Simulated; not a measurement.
# TiS: the cost of one run

Method: DFT PBE+U (U_eff = 6 eV on Ti d), plane waves, PAW.

4 further runs of the same task are left out: 4 that didn't finish. Runs told in other sessions of the task aren't counted.

## Step 1: The system as given

Symmetry: Pm-3m, No. 221, cubic system. Conventional cell: a = 3.248 Å, b = 3.248 Å, c = 3.248 Å, α = 90.00°, β = 90.00°, γ = 90.00°. Around Ti (site symmetry m-3m) lie 8 S at 2.81 Å. S (site symmetry m-3m) has 8 Ti at 2.81 Å in its first shell of neighbours.

Coordinates:

```
CELL_PARAMETERS angstrom
3.24761 0.00000 0.00000
0.00000 3.24761 0.00000
0.00000 0.00000 3.24761
ATOMIC_POSITIONS crystal
Ti 0.00000 0.00000 0.00000
S 0.50000 0.50000 0.50000
```

Magnetic order typed: ferromagnetic.

An earlier series on this cell reached its lowest free state from «natural orbitals of the symmetric run, filled by rank», perhaps among other starts.

## Step 2: Random orbitals: fully mixed, first filling

The input, input.yaml:

```yaml
crystal:
  lattice:
    - [3.24761133, 0.0, 0.0]
    - [0.0, 3.24761133, 0.0]
    - [0.0, 0.0, 3.24761133]
  atoms:
    - { symbol: Ti, position: [0.0, 0.0, 0.0], spin: 2.0, spin_axis: [1.0, 0.0, 0.0] }
    - { symbol: S, position: [0.5, 0.5, 0.5] }
basis:
  ecutwfc: 420
  ecutrho_ratio: 4
kpoints:
  mp_grid: { grid: [6, 6, 6] }
hamiltonian:
  xc: pbe
  hubbard:
    sites:
      - { site: 0, l: d, u_eff: 6.0, starting_ns: [{ occupation_matrix: s0 }] }
    occupation_matrices:
      s0:
        spinor_matrix:
          - [[0.15279, 0.0], [-0.06089, 0.10547], [0.13427, 0.05111], [0.05086, 0.01871], [-0.00484, -0.08373], [0.13279, 0.0], [-0.06089, 0.10547], [0.13427, 0.05111], [0.05086, 0.01871], [-0.00484, -0.08373]]
          - [[-0.06089, -0.10547], [0.21928, 0.0], [0.02877, -0.09923], [-0.07067, 0.1098], [-0.08146, 0.07584], [-0.06089, -0.10547], [0.19928, 0.0], [0.02877, -0.09923], [-0.07067, 0.1098], [-0.08146, 0.07584]]
          - [[0.13427, -0.05111], [0.02877, 0.09923], [0.21456, 0.0], [0.07921, 0.11145], [-0.03504, -0.05766], [0.13427, -0.05111], [0.02877, 0.09923], [0.19456, 0.0], [0.07921, 0.11145], [-0.03504, -0.05766]]
          - [[0.05086, -0.01871], [-0.07067, -0.1098], [0.07921, -0.11145], [0.37414, 0.0], [0.05947, -0.02411], [0.05086, -0.01871], [-0.07067, -0.1098], [0.07921, -0.11145], [0.35414, 0.0], [0.05947, -0.02411]]
          - [[-0.00484, 0.08373], [-0.08146, -0.07584], [-0.03504, 0.05766], [0.05947, 0.02411], [0.08923, 0.0], [-0.00484, 0.08373], [-0.08146, -0.07584], [-0.03504, 0.05766], [0.05947, 0.02411], [0.06923, 0.0]]
          - [[0.13279, 0.0], [-0.06089, 0.10547], [0.13427, 0.05111], [0.05086, 0.01871], [-0.00484, -0.08373], [0.15279, 0.0], [-0.06089, 0.10547], [0.13427, 0.05111], [0.05086, 0.01871], [-0.00484, -0.08373]]
          - [[-0.06089, -0.10547], [0.19928, 0.0], [0.02877, -0.09923], [-0.07067, 0.1098], [-0.08146, 0.07584], [-0.06089, -0.10547], [0.21928, 0.0], [0.02877, -0.09923], [-0.07067, 0.1098], [-0.08146, 0.07584]]
          - [[0.13427, -0.05111], [0.02877, 0.09923], [0.19456, 0.0], [0.07921, 0.11145], [-0.03504, -0.05766], [0.13427, -0.05111], [0.02877, 0.09923], [0.21456, 0.0], [0.07921, 0.11145], [-0.03504, -0.05766]]
          - [[0.05086, -0.01871], [-0.07067, -0.1098], [0.07921, -0.11145], [0.35414, 0.0], [0.05947, -0.02411], [0.05086, -0.01871], [-0.07067, -0.1098], [0.07921, -0.11145], [0.37414, 0.0], [0.05947, -0.02411]]
          - [[-0.00484, 0.08373], [-0.08146, -0.07584], [-0.03504, 0.05766], [0.05947, 0.02411], [0.06923, 0.0], [-0.00484, 0.08373], [-0.08146, -0.07584], [-0.03504, 0.05766], [0.05947, 0.02411], [0.08923, 0.0]]
    ns_hold: until_converged
scf:
  occupations: { method: gaussian, width: 0.05 }
  lower_state_search: "off"
  max_iter: 150
output:
  forces: true
  stress: true
  eigenvalues: true
  populations: true
  hubbard: { sites: [{ site: 0, l: d }] }
magnetization:
  noncollinear: true
  spin_orbit: true
```

The typed matrices are held until the SCF converges, then released. This run includes spin–orbit coupling.

The run is started by

```sh
> dft run input.yaml --threads 2 --pin off --max-ram 3072MiB --backend cpu --events-out ev --progress --plain --runs-dir out
```

**Question.** How long does this run take on 2 threads of Arm Neoverse V2, shared host, and how much memory does it need?

About 71 s, with a peak of 0.64 GiB.
